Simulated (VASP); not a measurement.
TcS2, 3 atoms in the cell. The structure is monoclinic, space group C2/m (No. 12). Conventional cell: a = 6.283 Å, b = 3.852 Å, c = 4.430 Å, α = 90.00°, β = 90.04°, γ = 90.00°. Tc (site symmetry 2/m) is surrounded by 6 S at 2.34 to 2.60 Å. S (site symmetry m) is surrounded by 3 Tc at 2.34 to 2.60 Å. The cell comes from a database or a generator and needn't be the stable form of this composition.

- Program: VASP 6.6.1
- Task: single point
- Functional: PBEsol
- Potentials or basis: VASP PAW PBE potentials, release 64 (Tc_pv, S)
- Cutoff: 520 eV
- k mesh: 6 × 6 × 4
- Occupations: gaussian, width 0.05 eV
- Spin: collinear spin, ferromagnetic start
- Starting moments: [0.5, 0.0, 0.0] μB
- Hubbard terms: Tc d U = 8 eV
- Further INCAR settings: ALGO = Normal; EDIFF = 1e-07; NBANDS = 24

Potentials or basis: VASP PAW PBE potentials, release 64 (Tc_pv, S).

Command:

```console
$ cat potpaw_PBE.64/Tc_pv/POTCAR potpaw_PBE.64/S/POTCAR > POTCAR
$ mpirun -np 1 vasp_std > vasp.out
```

Hardware: 1 thread of Intel(R) Xeon(R) 6975P-C (Granite Rapids), on a shared host.

How long does it take, and how much memory?

It took 86 s on 1 thread of Intel(R) Xeon(R) 6975P-C (Granite Rapids) (shared host), peak memory 0.25 GiB. Counts: scf iterations 20, k points 47.
